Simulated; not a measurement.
Level of theory: DFT PBE, scalar-relativistic, plane waves, PAW. Settings: cutoff 420 eV, Γ-centred meshes spaced at most about 0.3 Å⁻¹, and about 0.25 Å⁻¹ or finer for metals (2π included), Gaussian smearing. No spin polarisation.

These are static total energies at zero pressure.

Question: Order these relaxed structures of PN by energy, lowest first, with the energy over the lowest of them.
A.

Space group Pmc2_1 (No. 26). a = 3.080 Å, b = 5.578 Å, c = 5.058 Å, α = 90.00°, β = 90.00°, γ = 90.00°
```tsv
atom	site	symmetry	x	y	z
P	2b	m..	0.5000	0.6486	0.3715
N	2b	m..	0.5000	0.5848	0.0647
```

B.

Space group P2_1/c (No. 14). a = 3.495 Å, b = 6.057 Å, c = 4.468 Å, α = 90.00°, β = 120.61°, γ = 90.00°
| atom | site | symmetry | x | y | z |
| --- | --- | --- | --- | --- | --- |
| P | 4e | 1 | 0.8619 | 0.9370 | 0.6667 |
| N | 4e | 1 | 0.8814 | 0.8343 | 0.0375 |

C.

Space group Pnma (No. 62). a = 6.251 Å, b = 3.050 Å, c = 3.738 Å, α = 90.00°, β = 90.00°, γ = 90.00°
```
atom  site  symmetry       x       y       z
   P    4c       .m. 0.0742  0.7500  0.8117
   N    4c       .m. 0.1577  0.2500  0.5142
```

Answer: B (0 meV/atom), A (182 meV/atom), C (214 meV/atom). Counting N atoms around P (those within 1.25 times the shortest such distance or 1.15 times the sum of covalent radii): B has P 3; A has P 2; C has P 4. B holds P–P chains (shortest 2.28 Å); C holds P–P chains (shortest 2.27 Å) (bonds between like non-metal atoms; other contacts aren't counted). Origin: A and C, invented; B, invented, then shaken at random and relaxed again. Shaken at random and relaxed again, C falls into B, 214 meV/atom lower, so it is a saddle point or a shallow minimum. The lowest form computed isn't among them: it has space group Imm2 (No. 44), 18.7 Å³/atom and lies 106 meV/atom below the best shown. Even the lowest of the cells shown lies +0.10 eV/atom against the elements.

No dispersion correction is applied, so the spacing and binding between layers, chains or molecules are poorly described (Pmc2_1), and this can change margins and order among such cells. Cells without such a test can be saddle points. Some types were kept out of the candidates beforehand, so the set may lack a known form.
